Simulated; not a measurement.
AlP built on the wurtzite prototype, relaxed with r2SCAN: the symmetry is P6_3mc (No. 186, hexagonal); conventional cell a = 3.867 Å, c = 6.352 Å, 20.56 Å³ an atom. Al has 4 P at 2.37–2.38 Å; P has 4 Al at 2.37–2.38 Å. One-shot G0W0@r2SCAN in a PAW code on a 6×6×2 mesh (contour deformation, no spin-orbit coupling), from an r2SCAN gap of 2.300 eV over the mesh points (the G0W0 gap is indirect on the mesh); the number N of bands summed and the screening cutoff rise together. Values at 0 K without nuclear motion; spin polarisation is off, and the phase may be a hypothetical one.

```tsv
N	cutoff (eV)	1000/N	G0W0 gap (eV)
194	100	5.155	2.878
458	180	2.183	2.987
```

Q: Lay a straight line in 1000/N through these rows.

A: The slope is -0.0367 eV per unit of 1000/N and the intercept 3.067 eV.

Q: Predict the gap at N = 882 (260 eV).

A: 3.067 + (-0.0367) × 1.134 = 3.025 eV; the run gives 3.019 eV, -0.006 eV from the line.

Q: With that run's result added, what limit do the last two rows suggest?

A: Their slope is (3.019 − 2.987)/(1.134 − 2.183) = -0.0305, which meets 1/N = 0 at 3.05 eV, against 3.067 eV from the first line. The slope flattens, so the first line overshoots; the k mesh isn't extrapolated.

Timing: 3 timed runs behind this (inputs of 4 atoms) took 5.2 to 23 s of wall time each, on one NVIDIA H100 GPU, with 2 threads of AMD EPYC 7R13 (Zen 3). The hosts were shared, so the times are rough. The program was a development build.
